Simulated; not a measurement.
# KRuO₄: input and output of an SCF run

The cell (12 atoms) is KRuO₄ as a thin unrelaxed slab with vacuum.

Level of theory: DFT, PBE, PAW, plane waves, scalar-relativistic.

Input file:

```yaml
crystal:
  lattice:
    - [5.620978, 0.0, 0.0]
    - [2.961039, 7.1929, 0.0]
    - [0.0, 0.0, 13.950398]
  atoms:
    - { symbol: Ru, position: [0.070134, 0.877855, 0.142211] }
    - { symbol: Ru, position: [0.350076, 0.289644, 0.233754] }
    - { symbol: K, position: [0.643413, 0.70263, 0.328865] }
    - { symbol: K, position: [0.780322, 0.450738, 0.049532] }
    - { symbol: O, position: [0.382679, 0.714304, 0.162894] }
    - { symbol: O, position: [0.335854, 0.084326, 0.299867] }
    - { symbol: O, position: [0.865755, 0.790483, 0.070633] }
    - { symbol: O, position: [0.489453, 0.246376, 0.118184] }
    - { symbol: O, position: [0.030245, 0.447232, 0.219613] }
    - { symbol: O, position: [0.075509, 0.073636, 0.077045] }
    - { symbol: O, position: [0.548532, 0.373156, 0.307934] }
    - { symbol: O, position: [0.926424, 0.908071, 0.262216] }
hamiltonian:
  xc: pbe
  pseudopotentials: { kind: paw }
basis:
  ecutwfc: 420
kpoints:
  mp_grid: { grid: [4, 3, 1] }
scf:
  occupations: { method: fermi_dirac, width: 0.05 }
  lower_state_search: "off"
  algorithm: density_mixing
  max_iter: 70
  mixing: { algorithm: broyden, ndim: 4, beta: 0.7, preconditioner: none }
  convergence: { dm_fallback: { after: 20 } }
output:
  forces: true
  stress: false
```

The run was started with:
```sh
dft run input.yaml --threads 2 --pin off --max-ram 5120MiB --backend cpu --events-out ev --progress --plain --runs-dir out
```

What the program printed (shortened):

```
Pseudopotentials: kind: paw
Pseudopotential: Ru, paw, valence charge 16, recommended cutoff 420 eV (normal), Ru.paw
Pseudopotential: K, paw, valence charge 9, recommended cutoff 420 eV (normal), K.paw
Pseudopotential: O, paw, valence charge 6, recommended cutoff 420 eV (normal), O.paw
Functional definition: PBE
Crystal: 12 atoms, lattice volume = 564.030 Å³
Basis set: ecut = 420 eV, 11025 PW (Γ), exchange–correlation on 80×108×192 points (8 copies of the dense FFT grid, shifted against one another)
Bands: 61, of which v1, the nominal top of the filled ones, is band 49 counted from 1 (48 counted from 0)
Symmetry: 1 space group operations
Space group: P1 (ITA 1), of the structure as read, at distance tolerance 8.3e-5 Å
k-points: 7 of 12 (time reversal used)
Non-local potential: Ru, projectors of the file, l = 0: 3, l = 1: 2, l = 2: 2, l = 3: 1
Non-local potential: K, projectors of the file, l = 0: 3, l = 1: 2, l = 2: 2
Non-local potential: O, projectors of the file, l = 0: 2, l = 1: 2, l = 2: 1
Initial density: superposition of atomic densities (neutral atoms: chi_scale 0, normalization atom), corrected by the library's trained network
Initial wavefunctions: pseudopotential atomic-orbital guess
Functional: x = pbe(κ = 0.804, μ = 0.2195149727645171), c = pbe(β = 0.06672455060314922)
SCF iter   1: F=—  HF=-19364.688346 eV  |F-HF|=—  |Δ(HF+E_count)|=         —  Δρ=5.33e-3  dr2=9.69e-2  ethr=1.77e-3  ⟨swp⟩=6.1  Hψ=1699  notcnv=0  defer=1
SCF iter   2: F=—  HF=-19365.283264 eV  |F-HF|=—  |Δ(HF+E_count)|=   5.95e-1  Δρ=2.46e-2  dr2=7.93e0  ethr=9.89e-5  ⟨swp⟩=3.0  Hψ=936  notcnv=0  defer=17  κ⁻¹=1.0e0(r=1)
SCF iter   3: F=—  HF=-19364.705293 eV  |F-HF|=—  |Δ(HF+E_count)|=   5.78e-1  Δρ=5.74e-3  dr2=3.36e-1  ethr=9.89e-5  ⟨swp⟩=3.0  Hψ=812  notcnv=0  defer=17  κ⁻¹=6.7e-3(r=2)
SCF iter   4: F=—  HF=-19364.708073 eV  |F-HF|=—  |Δ(HF+E_count)|=   2.78e-3  Δρ=6.15e-3  dr2=4.56e-1  ethr=9.89e-5  ⟨swp⟩=2.4  Hψ=712  notcnv=0  defer=19  κ⁻¹=1.8e-3(r=3)
SCF iter   5: F=—  HF=-19364.690592 eV  |F-HF|=—  |Δ(HF+E_count)|=   1.75e-2  Δρ=1.84e-3  dr2=3.72e-2  ethr=9.89e-5  ⟨swp⟩=2.0  Hψ=456  notcnv=0  defer=19  κ⁻¹=3.2e-4(r=4)
SCF iter   6: F=—  HF=-19364.689004 eV  |F-HF|=—  |Δ(HF+E_count)|=   1.59e-3  Δρ=8.57e-4  dr2=8.01e-3  ethr=3.80e-5  ⟨swp⟩=1.0  Hψ=408  notcnv=0  defer=19  κ⁻¹=4.7e-4(r=4)
SCF iter   7: F=—  HF=-19364.689373 eV  |F-HF|=—  |Δ(HF+E_count)|=   3.68e-4  Δρ=9.35e-4  dr2=9.35e-3  ethr=8.17e-6  ⟨swp⟩=1.6  Hψ=517  notcnv=0  defer=19  κ⁻¹=1.7e-3(r=4)
[... 7 iterations left out ...]
SCF iter  15: F=—  HF=-19364.688849 eV  |F-HF|=—  |Δ(HF+E_count)|=   2.05e-6  Δρ=1.17e-4  dr2=1.54e-4  ethr=9.49e-8  ⟨swp⟩=1.0  Hψ=408  notcnv=0  defer=19  κ⁻¹=2.3e-2(r=4)
SCF iter  16: F=—  HF=-19364.688854 eV  |F-HF|=—  |Δ(HF+E_count)|=   4.76e-6  Δρ=1.12e-4  dr2=1.23e-4  ethr=9.49e-8  ⟨swp⟩=2.0  Hψ=417  notcnv=0  defer=19  κ⁻¹=4.6e-2(r=4)
SCF iter  17: F=—  HF=-19364.688851 eV  |F-HF|=—  |Δ(HF+E_count)|=   3.00e-6  Δρ=8.07e-5  dr2=6.14e-5  ethr=9.49e-8  ⟨swp⟩=1.4  Hψ=411  notcnv=0  defer=19  κ⁻¹=3.7e-2(r=4)
SCF iter  18: F=—  HF=-19364.688847 eV  |F-HF|=—  |Δ(HF+E_count)|=   4.07e-6  Δρ=4.51e-5  dr2=1.68e-5  ethr=6.26e-8  ⟨swp⟩=1.1  Hψ=409  notcnv=0  defer=19  κ⁻¹=1.5e-2(r=4)
SCF iter  19: F=—  HF=-19364.688850 eV  |F-HF|=—  |Δ(HF+E_count)|=   2.63e-6  Δρ=8.17e-5  dr2=7.53e-5  ethr=1.71e-8  ⟨swp⟩=2.1  Hψ=658  notcnv=0  defer=19  κ⁻¹=1.3e-1(r=4)
SCF iter  20: F=—  HF=-19364.688851 eV  |F-HF|=—  |Δ(HF+E_count)|=   1.12e-6  Δρ=9.99e-5  dr2=9.76e-5  ethr=1.71e-8  ⟨swp⟩=2.0  Hψ=649  notcnv=0  defer=19  κ⁻¹=1.4e-1(r=4)
SCF iter  21: F=—  HF=-19364.688879 eV  |F-HF|=—  |Δ(HF+E_count)|=   2.80e-5  Δρ=3.41e-4  dr2=1.50e-3  ethr=1.71e-8  ⟨swp⟩=2.0  Hψ=645  notcnv=0  defer=19  κ⁻¹=1.3e-2(r=4)
WARN: density mixing stalled (dr2 = 1.50e-3 eV after 21 iterations); switching to direct minimisation
SCF iter  22: F=—  HF=-19364.688848 eV  |F-HF|=—  |Δ(HF+E_count)|=   3.06e-5  Δρ=6.64e-5  dr2=4.56e-5  ethr=1.71e-8  ⟨swp⟩=9.0  Hψ=1450  notcnv=0
Mixer restart at iter 22: flushing history
SCF iter  23: F=—  HF=-19364.688847 eV  |F-HF|=—  |Δ(HF+E_count)|=   8.70e-7  Δρ=4.73e-5  dr2=1.89e-5  ethr=1.71e-8  ⟨swp⟩=2.0  Hψ=1512  notcnv=0
SCF iter  24: F=—  HF=-19364.688845 eV  |F-HF|=—  |Δ(HF+E_count)|=   2.00e-6  Δρ=7.60e-6  dr2=4.90e-7  ethr=1.71e-8  ⟨swp⟩=2.0  Hψ=1006  notcnv=0
SCF iter  25: F=-19364.688845 eV  HF=-19364.688845 eV  |F-HF|=2.41e-8  |Δ(HF+E_count)|=   5.93e-8  Δρ=1.78e-6  dr2=2.60e-8  ethr=1.02e-10  ⟨swp⟩=3.3  Hψ=1312  notcnv=0
SCF 1 converged in 25 iterations: F = -19364.688845 eV  dr2 = 2.60e-8
  greatest PAW one-centre occupation: 0.997 electrons in one spin orbital (limit 2), on the Ru atom at site 1 (counted from 0), in its partial waves of l = 0
SCF converged after 25 iterations
Stability not checked: this state was not tested for a lower state beside it, because a direct minimisation reached the state, and no test of it is asked (direct_minimisation; see scf.lower_state_search)
Free energy (F): -19364.688845 eV
Harris-Foulkes:  -19364.688845 eV  (|F-HF|=2.41e-8)
Internal energy: -19364.554407 eV  (E = F + TS)
E sigma→0 (E₀):  -19364.621626 eV
Entropy (-TS):   -0.134439 eV (-11.203 meV/atom)
Fermi energy:    -0.707929 eV
--- Per-component energies (eV) ---
  E_band       = -1696.606010
  E_kinetic    = 2885.227961
  E_local      = -32642.304575  (includes V_loc(G=0)·N_el)
  E_nonlocal   = 1087.221166
  E_hartree    = 14640.356680
  E_xc         = -1224.609864
  E_vxc        = -1537.401046  (∫ρ·V_xc dr)
  E_paw        = -9737.071447  (= ΣΔE_a)
  E_vpaw       = -770.081336  (= ΣTr[D̂ρ^β])
  E_aug_tail   = 0.018449  (compensation charges beyond the density's cutoff)
  E_ewald      = 5626.607224
  E_smearing   = -0.134439  (= −TS)
  E_closure    = -0.000000  (closes the sum)
  Σ components = -19364.688845   (vs F -19364.688845, Δ=0.00e0)
--- Forces (eV/Å), atoms counted from 1 ---
  atom   1  Ru    -2.76277730     0.21149768     0.45072395
  atom   2  Ru     0.64291466    -1.96245912     2.09816054
  atom   3  K     -0.00944524     0.12480059    -0.24885356
  atom   4  K      0.02405744     0.03079432     0.30387631
  atom   5  O     -0.47149961     0.39154048    -0.66081612
  atom   6  O      1.39035609     2.78906776    -2.05240163
  atom   7  O      2.49588041     0.65586304     1.45707795
  atom   8  O     -0.55630752     0.21708468     1.34660407
  atom   9  O      0.74216281    -0.42686818     0.28045728
  atom  10  O     -0.55795308    -1.42975714     1.24326209
  atom  11  O     -2.12967320    -0.54241785    -1.44312393
  atom  12  O      1.19232906    -0.05910997    -2.77498940
  max |Σ_I F_I| component: 4.45e-5 eV/Å
--- Band table (eV; the first three rows and the last of 7) ---
k-point 0: bands = ["-76.5675", "-76.5290", "-46.6686", "-46.6577", "-46.5979", "-46.5461", "-46.3494", "-46.2872", "-30.6421", "-30.4134", "-19.3594", "-19.2254", "-19.0846", "-18.9001", "-18.6972", "-18.5496", "-18.5015", "-18.2929", "-14.1675", "-14.1347", "-14.0533", "-13.9472", "-13.9010", "-13.8280", "-7.2835", "-7.0485", "-6.9737", "-6.8961", "-6.7219", "-6.6616", "-6.5963", "-6.5445", "-6.4003", "-6.2583", "-5.1445", "-5.0308", "-4.2857", "-4.1892", "-4.0498", "-3.8560", "-3.8061", "-3.5917", "-3.3339", "-3.1875", "-3.0944", "-2.9995", "-2.9106", "-2.7338", [...]
k-point 1: bands = ["-76.5675", "-76.5290", "-46.6686", "-46.6577", "-46.5979", "-46.5461", "-46.3494", "-46.2872", "-30.6421", "-30.4134", "-19.3363", "-19.2551", "-19.0885", "-18.8919", "-18.7001", "-18.5445", "-18.5028", "-18.2914", "-14.1675", "-14.1349", "-14.0526", "-13.9472", "-13.9008", "-13.8272", "-7.2344", "-7.0807", "-7.0150", "-6.8907", "-6.7476", "-6.6522", "-6.6140", "-6.5474", "-6.3794", "-6.2588", "-5.0711", "-5.0120", "-4.3160", "-4.2204", "-4.0808", "-3.8819", "-3.7480", "-3.6523", "-3.2988", "-3.1996", "-3.0602", "-2.9677", "-2.9102", "-2.7494", [...]
k-point 2: bands = ["-76.5675", "-76.5290", "-46.6686", "-46.6577", "-46.5979", "-46.5461", "-46.3494", "-46.2872", "-30.6421", "-30.4133", "-19.3324", "-19.2359", "-19.0773", "-18.9099", "-18.7058", "-18.5500", "-18.4989", "-18.3041", "-14.1678", "-14.1352", "-14.0529", "-13.9474", "-13.9011", "-13.8272", "-7.2144", "-7.1043", "-7.0306", "-6.9323", "-6.7242", "-6.6597", "-6.5895", "-6.5120", "-6.3587", "-6.2586", "-5.0720", "-5.0277", "-4.3136", "-4.2181", "-4.0839", "-3.8868", "-3.7629", "-3.6772", "-3.3257", "-3.1523", "-3.1089", "-2.9971", "-2.9326", "-2.7370", [...]
k-point 6: bands = ["-76.5675", "-76.5290", "-46.6686", "-46.6577", "-46.5979", "-46.5461", "-46.3494", "-46.2872", "-30.6420", "-30.4132", "-19.2996", "-19.2452", "-19.0735", "-18.9255", "-18.7167", "-18.5478", "-18.4936", "-18.3157", "-14.1681", "-14.1356", "-14.0521", "-13.9477", "-13.9014", "-13.8266", "-7.2489", "-7.0786", "-7.0337", "-6.9174", "-6.7840", "-6.6363", "-6.6236", "-6.4867", "-6.3442", "-6.2404", "-5.0455", "-4.9549", "-4.3364", "-4.2479", "-4.0964", "-3.9380", "-3.8547", "-3.6306", "-3.2899", "-3.2395", "-3.0897", "-2.9775", "-2.8569", "-2.7894", [...]
```

The run took 54 s on 2 threads of Intel(R) Xeon(R) Processor @ 2.50GHz (Skylake/Cascade Lake), on a shared host, peak memory 1.1 GiB.
